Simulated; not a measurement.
The elements of this relaxed trial crystal are hidden behind letters.

```
lattice vectors (Å)
   3.8175    0.0000    0.0000
  -1.9087    3.3060    0.0000
   0.0000    0.0000   12.4837
fractional positions
X 0.0000 0.0000 0.1503
X 0.3333 0.6667 0.5169
Z 0.0000 0.0000 0.9300
Q 0.0000 0.0000 0.6150
Q 0.0000 0.0000 0.7774
Q 0.3333 0.6667 0.0033
Q 0.6667 0.3333 0.2406
Q 0.6667 0.3333 0.4115
```

The calculation used an electronic-structure code, DFT PBE, scalar-relativistic, plane waves, PAW. Cutoff 420 eV, Γ-centred 12×12×4 mesh (8-atom cell), Gaussian smearing of 0.10 eV, no spin polarisation.

```
Space group                                : P3m1 (No. 156)
Conventional cell                          : a = 3.817 Å, c = 12.484 Å
Volume per atom                            : 19.69 Å³
Density                                    : 2.30 g/cm³
Formation energy                           : −0.55 eV/atom
Gap on the 12×12×4 mesh of the 8-atom cell : 0 eV (the bands meet within 0.015 eV)
```

Energies are uncorrected and count from the elements' standard states at the same level.

Q: X is an s-block element of period 3, Z is an s-block element of period 2 and Q is a p-block element of period 3. Which elements are they?

A: X = Mg, Z = Be, Q = S, so the formula is Mg2BeS5. Density times volume gives a mean mass of 2.30 × 19.69/1.6605 = 27.3 u per atom, and this set has 27.2 u. Among the elements that the hints allow, noble gases aside, only these give it. Mg on its first site has 3 S at 2.48 Å, 1 Be at 2.75 Å and 3 S at 2.87 Å; around Be lie 1 S at 1.90 Å, 3 S at 2.39 Å and 1 Mg at 2.75 Å; S on its first site has 1 S at 2.03 Å and 3 Mg at 2.52 Å; 5 more sites not described.

The zero gap may come from the functional, which often closes small gaps, or the cell may be a true semimetal. Symmetry constrained the relaxation, so the result can be a saddle point. Another cell of the same search, in P1, lies 169 meV/atom lower, so this cell isn't the stable form at this level.

Time and hardware: 3 of the runs behind this (PBE cell relaxation; inputs of 8 atoms) needed 21 s to 4.9 min of wall time each, on one thread of Intel Xeon 6975P-C (Granite Rapids). Launch command: `dft run input.yaml --threads 1 --pin off --max-ram 2560MiB --backend cpu --events-out ev --progress --plain --runs-dir out`. The hosts were shared, so the times are rough. The program was a development build.
